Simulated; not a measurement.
Level of theory: DFT PBE, scalar-relativistic, plane waves, PAW. Settings: cutoff 420 eV, Γ-centred meshes spaced at most about 0.3 Å⁻¹, and about 0.25 Å⁻¹ or finer for metals (2π included), Gaussian smearing. No spin polarisation.

All energies are static (0 K, no zero-point motion).

Two forms of BF were relaxed alike.

1.

```xyz
4
Lattice="1.4729 -2.4432 0.0000 1.4729 2.4432 0.0000 0.0000 0.0000 6.7236" Properties=species:S:1:pos:R:3 pbc="T T T"
B     1.4729   -1.2216    3.8376
B     1.4729    1.2216    2.8860
F     1.4729    1.2216    1.5674
F     1.4729   -1.2216    5.1562
```

2.

```xyz
4
Lattice="1.2174 -5.9284 0.0000 1.2174 5.9284 0.0000 0.0000 0.0000 3.0855" Properties=species:S:1:pos:R:3 pbc="T T T"
B     1.2174   -0.4043    0.7714
B     1.2174    0.4043    2.3141
F     1.2174    4.5185    0.7714
F     1.2174   -4.5185    2.3141
```

Problem. Which form is favoured at zero pressure, and by what margin per atom?

Solution. Cell 1 is lower, by 172 meV/atom. Cell 1 has space group Cmme (No. 67), 12.1 Å³/atom and no gap on its mesh; cell 2 has space group Cmcm (No. 63), 11.1 Å³/atom and a gap of 1.52 eV. Counting F atoms around B (those within 1.25 times the shortest such distance or 1.15 times the sum of covalent radii), cell 1 has B 1 and cell 2 has B 2. Cell 1 and cell 2 both hold B–B chains. Both come from invented guesses.

No dispersion correction is applied, so the spacing and binding between layers, chains or molecules are poorly described (Cmme, Cmcm), and this can change margins and order among such cells. Kohn–Sham gaps at this level usually fall short of measured ones. Cells relaxed within their symmetry can be saddle points.
